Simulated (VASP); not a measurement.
A run of VASP 6.6.1 is set up as follows.

INCAR

```
  PREC = Accurate
  ENCUT = 600
  EDIFF = 1E-6
  ISMEAR = -1
  SIGMA = 0.05
  LREAL = False
  LASPH = True
  NELM = 100
  ALGO = Normal
  ISIF = 3
  LWAVE = False
  LCHARG = False
  GGA = PS
  IBRION = 2
  NSW = 40
  EDIFFG = -0.01
```

Contents of KPOINTS:

```
Automatic mesh
0
Gamma
  9 9 9
```

POSCAR

```
MoP
1.0
    0.0000000000      2.6526591200      2.6526591200
    2.6526591200      0.0000000000      2.6526591200
    2.6526591200      2.6526591200      0.0000000000
Mo P
1 1
Direct
    0.5000000000      0.5000000000      0.5000000000
    0.0000000000      0.0000000000      0.0000000000
```

Potentials or basis: VASP PAW PBE potentials, release 64 (Mo_sv, P).

Run with:

```sh
$ cat potpaw_PBE.64/Mo_sv/POTCAR potpaw_PBE.64/P/POTCAR > POTCAR
$ mpirun -np 1 vasp_std > vasp.out
```

(1) What does it give for the space group after relaxing (to 0.05 Å)?

(2) Predict the relaxed volume.

## Answers

(1) Fm-3m (No. 225).

(2) 14.75 Å³/atom.

Caveat: the volume moved by over 15 % at a fixed basis, so the end points are rough; the PAW data sets were made with another functional, which shifts forces and pressure a little.

Cost: the PBEsol cell relaxation behind this (2 atoms in its input) needed 92 s on one MPI rank of Intel Xeon Platinum 8375C (Ice Lake). The host was shared with other jobs.
